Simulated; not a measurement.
Structure optimisation: cobalt, fcc

Theory: DFT, revPBE, plane waves (420 eV) with PAW, scalar-relativistic. (PAW data from PBE, frozen cores regenerated.)

k-point mesh 12×12×9, Fermi-Dirac smearing 0.05 eV, starting moments 1.70, -1.70 μB. Cell and atoms relax.

Starting structure:

```cif
data_structure
_symmetry_space_group_name_H-M 'P 1'
_symmetry_Int_Tables_number 1
_cell_length_a 2.5019
_cell_length_b 2.5019
_cell_length_c 3.5382
_cell_angle_alpha 90.000
_cell_angle_beta 90.000
_cell_angle_gamma 90.000
_cell_volume 22.15
loop_
_atom_site_label
_atom_site_type_symbol
_atom_site_fract_x
_atom_site_fract_y
_atom_site_fract_z
_atom_site_occupancy
Co1 Co 0.00000 0.00000 0.00000 1
Co2 Co 0.50000 0.50000 0.50000 1
```

Task: What cell does the relaxation end in?

Result: Fm-3m with a = 3.474 Å; 10.48 Å³ per atom against 11.07 at the start (-5.3 %).

Task: How much energy does the relaxation gain?

Result: 22.7 meV per atom.

Task: Which magnetic state does it end in?

Result: non-magnetic.

Run time: the revPBE relaxation behind this (2 atoms in its input) took 15 s of wall time on 2 threads of Arm Neoverse V2. Command: `dft run input.yaml --threads 2 --pin off --max-ram 5120MiB --backend cpu --events-out ev --progress --plain --runs-dir out`. The host was shared with other jobs. The program was a development build.
